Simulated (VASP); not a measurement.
The system is RhO2.

```xyz
3
Lattice="0.0000 2.3968 2.3968 2.3968 0.0000 2.3968 2.3968 2.3968 0.0000" Properties=species:S:1:pos:R:3 pbc="T T T"
Rh    0.0000    0.0000    0.0000
O     1.1984    1.1984    1.1984
O     3.5951    3.5951    3.5951
```

The cell comes from a database or a generator and needn't be the stable form of this composition.

| Quantity | Value |
| --- | --- |
| Program | VASP 6.6.1 |
| Task | relaxation of cell and atoms |
| Functional | PBE |
| Potentials or basis | VASP PAW PBE potentials, release 64 (Rh_pv, O) |
| Cutoff | 600 eV |
| k mesh | 7 × 7 × 7 |
| Occupations | fermi-dirac, width 0.05 eV |
| Spin | spin-orbit coupling, no magnetisation |

At the start: pressure 21.7 GPa; volume 9.18 Å³/atom.

Q: Where does the relaxation end?

A: Over 4 steps the energy falls by 43.7 meV/atom and the volume is 9.88 Å³/atom (+7.6 %); space group Fm-3m (No. 225, to 0.05 Å).

The path:
```csv
step,energy change (eV),largest force (eV/Å),pressure (GPa),volume (Å³)
1,0.0000,0.0000,21.69,27.54
2,0.0849,0.0000,-19.87,32.79
3,-0.1311,0.0000,-0.48,29.68
4,-0.1312,0.0000,-0.06,29.63
```

Final structure:
```
Rh O
1.0
     0.00000    2.45591    2.45591
     2.45591    0.00000    2.45591
     2.45591    2.45591    0.00000
Rh O
1 2
Cartesian
  0.0000 0.0000 0.0000
  1.2280 1.2280 1.2280
  3.6839 3.6839 3.6839
```

Timing: the PBE cell relaxation with spin-orbit coupling behind this (3 atoms in its input) needed 1.8 min of wall time on one MPI rank of Intel Xeon 6975P-C (Granite Rapids). The command was `mpirun -np 1 vasp_ncl > vasp.out`. The host was shared with other jobs, which can slow a run.
